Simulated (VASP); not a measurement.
Write the native input for VASP 6.6.1 that does the following.

* Task: band structure
* Functional: LDA
* Potentials or basis: VASP PAW LDA potentials, release 64 (Mo_sv, P)
* Cutoff: 520 eV
* k mesh: 9 × 9 × 9
* Occupations: fermi-dirac, width 0.05 eV
* Spin: no spin polarisation
* Further INCAR settings: ALGO = Fast; EDIFF = 1e-06; NBANDS = 16

MoP:

```
Mo P
1.0
     0.00000    2.65266    2.65266
     2.65266    0.00000    2.65266
     2.65266    2.65266    0.00000
Mo P
1 1
Direct
  0.50000 0.50000 0.50000
  0.00000 0.00000 0.00000
```

The cell was built by a generator and needn't be a form met in nature.

One way to write it, as run:

POSCAR

```
MoP
1.0
    0.0000000000      2.6526591200      2.6526591200
    2.6526591200      0.0000000000      2.6526591200
    2.6526591200      2.6526591200      0.0000000000
Mo P
1 1
Direct
    0.5000000000      0.5000000000      0.5000000000
    0.0000000000      0.0000000000      0.0000000000
```

INCAR.step1

```
SYSTEM = MoP
ALGO = Fast
EDIFF = 1E-6
ENCUT = 520
ISIF = 2
ISMEAR = -1
LASPH = .TRUE.
LCHARG = .TRUE.
LMAXMIX = 4
LREAL = .FALSE.
LWAVE = .FALSE.
NBANDS = 16
NELM = 100
PREC = Accurate
SIGMA = 0.05
```

KPOINTS.step1

```
k-points
0
G
  9 9 9
  0 0 0
```

INCAR.step2

```
SYSTEM = MoP
ALGO = Fast
EDIFF = 1E-6
ENCUT = 520
ICHARG = 11
ISIF = 2
ISMEAR = 0
LASPH = .TRUE.
LCHARG = .FALSE.
LMAXMIX = 4
LREAL = .FALSE.
LWAVE = .FALSE.
NBANDS = 16
NELM = 100
PREC = Accurate
SIGMA = 0.05
```

KPOINTS.step2

```
path GXWKGLUWLK,UX
10
line-mode
reciprocal
 0.0000000000  0.0000000000  0.0000000000  G
 0.5000000000  0.0000000000  0.5000000000  X

 0.5000000000  0.0000000000  0.5000000000  X
 0.5000000000  0.2500000000  0.7500000000  W

 0.5000000000  0.2500000000  0.7500000000  W
 0.3750000000  0.3750000000  0.7500000000  K

 0.3750000000  0.3750000000  0.7500000000  K
 0.0000000000  0.0000000000  0.0000000000  G

 0.0000000000  0.0000000000  0.0000000000  G
 0.5000000000  0.5000000000  0.5000000000  L

 0.5000000000  0.5000000000  0.5000000000  L
 0.6250000000  0.2500000000  0.6250000000  U

 0.6250000000  0.2500000000  0.6250000000  U
 0.5000000000  0.2500000000  0.7500000000  W

 0.5000000000  0.2500000000  0.7500000000  W
 0.5000000000  0.5000000000  0.5000000000  L

 0.5000000000  0.5000000000  0.5000000000  L
 0.3750000000  0.3750000000  0.7500000000  K

 0.6250000000  0.2500000000  0.6250000000  U
 0.5000000000  0.0000000000  0.5000000000  X
```

Potentials or basis: VASP PAW LDA potentials, release 64 (Mo_sv, P).

The run is started by

```sh
$ cat potpaw_LDA.64/Mo_sv/POTCAR potpaw_LDA.64/P/POTCAR > POTCAR
$ cp INCAR.step1 INCAR
$ cp KPOINTS.step1 KPOINTS
$ mpirun -np 1 vasp_std > vasp.out
$ cp INCAR.step2 INCAR
$ cp KPOINTS.step2 KPOINTS
$ mpirun -np 1 vasp_std > vasp.out
```

Results of the run:

```json
{"Band gap along the path": "none (metal or under the smearing width)"}
```

Caveat: the log is that of the step along the path at fixed density, whose energy, stress, charges and moments have no meaning; the cell as given lies far from equilibrium.

Wall time 39 s on 1 thread of Intel(R) Xeon(R) Platinum 8375C CPU @ 2.90GHz (Ice Lake) (shared host), peak memory 0.17 GiB.
